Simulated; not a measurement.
Ca3Al4CdSi4H4O20 — Ca-43 NMR of the central transition

Cell: a structure deposited in the COD, relaxed with PBE at fixed cell and then changed (atom 2 (Ca) replaced by Cd, ions relaxed).

```yaml
crystal:
  lattice:
    - [5.68300, 0.00000, 0.00000]
    - [0.00000, 7.05500, 0.00000]
    - [0.00000, 0.00000, 8.54200]
  atoms:
    - { symbol: Ca, position: [0.02781, 0.36190, 0.66431] }
    - { symbol: Cd, position: [0.52794, 0.13741, 0.33431] }
    - { symbol: Ca, position: [0.97094, 0.86329, 0.83566] }
    - { symbol: Ca, position: [0.47048, 0.63789, 0.16523] }
    - { symbol: Al, position: [0.74421, 0.26213, 0.99589] }
    - { symbol: Al, position: [0.24400, 0.24091, 0.00472] }
    - { symbol: Al, position: [0.25600, 0.75959, 0.50543] }
    - { symbol: Al, position: [0.75573, 0.73917, 0.49621] }
    - { symbol: Si, position: [0.51191, 0.62027, 0.81077] }
    - { symbol: Si, position: [0.01237, 0.88184, 0.19006] }
    - { symbol: Si, position: [0.48884, 0.11775, 0.68855] }
    - { symbol: Si, position: [0.98689, 0.38027, 0.31024] }
    - { symbol: H, position: [0.01974, 0.52622, 0.99270] }
    - { symbol: H, position: [0.52029, 0.97430, 0.00945] }
    - { symbol: H, position: [0.98034, 0.02457, 0.50646] }
    - { symbol: H, position: [0.48125, 0.47333, 0.48996] }
    - { symbol: O, position: [0.48966, 0.42896, 0.92985] }
    - { symbol: O, position: [0.99002, 0.07287, 0.07061] }
    - { symbol: O, position: [0.51066, 0.92265, 0.57523] }
    - { symbol: O, position: [0.01020, 0.57114, 0.43006] }
    - { symbol: O, position: [0.57292, 0.79015, 0.93304] }
    - { symbol: O, position: [0.07431, 0.71288, 0.06710] }
    - { symbol: O, position: [0.42659, 0.28363, 0.56144] }
    - { symbol: O, position: [0.92552, 0.21022, 0.43233] }
    - { symbol: O, position: [0.26498, 0.64511, 0.71134] }
    - { symbol: O, position: [0.76606, 0.85165, 0.28938] }
    - { symbol: O, position: [0.73404, 0.14894, 0.78873] }
    - { symbol: O, position: [0.23315, 0.35450, 0.21001] }
    - { symbol: O, position: [0.74322, 0.61063, 0.69390] }
    - { symbol: O, position: [0.24362, 0.88802, 0.30784] }
    - { symbol: O, position: [0.25795, 0.11432, 0.80641] }
    - { symbol: O, position: [0.75776, 0.39182, 0.19173] }
    - { symbol: O, position: [0.00488, 0.39862, 0.93433] }
    - { symbol: O, position: [0.50512, 0.10349, 0.06636] }
    - { symbol: O, position: [0.99537, 0.89735, 0.56574] }
    - { symbol: O, position: [0.49524, 0.60226, 0.43465] }
```

Atoms are numbered from 1 in the order listed; like atoms form one site, named after its first atom.

All values are calculated (DFT, PBE, plane waves and PAW, scalar-relativistic, 420 eV cutoff, Γ-centred 4×3×3 k-points, Fermi–Dirac smearing 0.02 eV), not measured.

Ca-43 has I = 7/2 and Q = -40.80 mb (Pyykkö 2018); at 11.7 T its Larmor frequency is ν₀ = 33.6 MHz. Only the quadrupole interaction is simulated: positions count from each site's isotropic chemical shift, and J coupling is left out, as are shift anisotropy and dipolar coupling, which fast spinning averages.

Q: Simulate the second-order pattern (fast magic-angle spinning, Gaussian broadening 0.03 kHz) of site Ca3 (8 O at 2.32–2.51 Å).

A: The calculation gives C_Q = 2.83 MHz and η = 0.13, so ν_Q = 0.202 MHz and the centre of gravity lies at -18.3 ppm (-0.614 kHz).

```
offset (kHz)  height
      -1.588       0
      -1.523       4
      -1.458       6
      -1.393       6
      -1.327       7
      -1.262       7
      -1.197       7
      -1.132       8
      -1.067       8
      -1.002      35
      -0.937      77
      -0.872      70
      -0.807      53
      -0.742      48
      -0.676      46
      -0.611      45
      -0.546      46
      -0.481      49
      -0.416      54
      -0.351      66
      -0.286     100
      -0.221      76
      -0.156      22
      -0.091       0
```

The run behind this (36 atoms in its input) took 9 min of wall time on one thread of Arm Neoverse V1. The command was `dft run input.yaml --threads 1 --pin off --max-ram 3072MiB --backend cpu --events-out ev --progress --plain --runs-dir out`. The host was shared with other jobs. The program was a development build.
